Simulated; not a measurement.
These are results of DFT PBE, scalar-relativistic, plane waves, PAW, not measurements. All cells share a 420 eV cutoff and Γ-centred k meshes spaced about 0.3 Å⁻¹ or finer (0.25 for metals, 2π included). Collinear spin in cells that started with moments and kept them past the coarse steps, no spin elsewhere.

These are static total energies at zero pressure. All come from trial cells, and lower structures may exist.

Task: These unrelaxed guesses for LiFeCl4 are each relaxed within their symmetry. Order them by the energy at which they end, lowest first.
A.

```
Li Fe Cl
1.0
     3.25412    1.87877    3.74460
    -3.25412    1.87877    3.74460
     0.00000   -3.75754    3.74460
Li Fe Cl
1 1 4
Direct
  0.33018 0.33018 0.33018
  0.13691 0.13691 0.13691
  0.46176 0.91434 0.46176
  0.46176 0.46176 0.91434
  0.91434 0.46176 0.46176
  0.67374 0.67374 0.67374
```

B.

```
Li Fe Cl
1.0
     3.33233   -3.67912    0.00000
     3.33233    3.67912    0.00000
     0.00000    0.00000    6.38015
Li Fe Cl
1 1 4
Direct
  0.50000 0.50000 0.00000
  0.50000 0.50000 0.50000
  0.72713 0.27287 0.35252
  0.27287 0.72713 0.35252
  0.27287 0.72713 0.64748
  0.72713 0.27287 0.64748
```

C.

```
Li Fe Cl
1.0
     4.27409   -4.37018    0.00000
     4.27409    4.37018    0.00000
     0.00000    0.00000    3.80457
Li Fe Cl
1 1 4
Direct
  0.50000 0.50000 0.50000
  0.00000 0.00000 0.00000
  0.20878 0.79122 0.50000
  0.79122 0.20878 0.50000
  0.30426 0.30426 0.00000
  0.69574 0.69574 0.00000
```

Result: A (ends in R3m, 0 meV/atom), C (ends in Cmmm, 42 meV/atom), B (ends in Cmmm, 100 meV/atom).

Weakly bound directions are ill-defined at this level, which has no dispersion term (R3m, Cmmm at 23.2 Å³/atom, Cmmm at 35.7 Å³/atom), and this can change margins and order among such cells. No Hubbard U is applied to the 3d shell of Fe. The magnetic state reached may not be the lowest. Cells relaxed within their symmetry can be saddle points. Some candidate types were left out of the draw beforehand, so a known form may be missing.

Run times: 6 of the runs behind this (inputs of 6 atoms; 1 unconverged or failed) lasted 9.1 s to 1.8 min of wall time each (median 35 s), on one thread of AMD EPYC 9R45 (Zen 5). Launch command: `dft run input.yaml --threads 1 --pin off --max-ram 2560MiB --backend cpu --events-out ev --progress --plain --runs-dir out`. The hosts were shared with other jobs. The program was a development build.
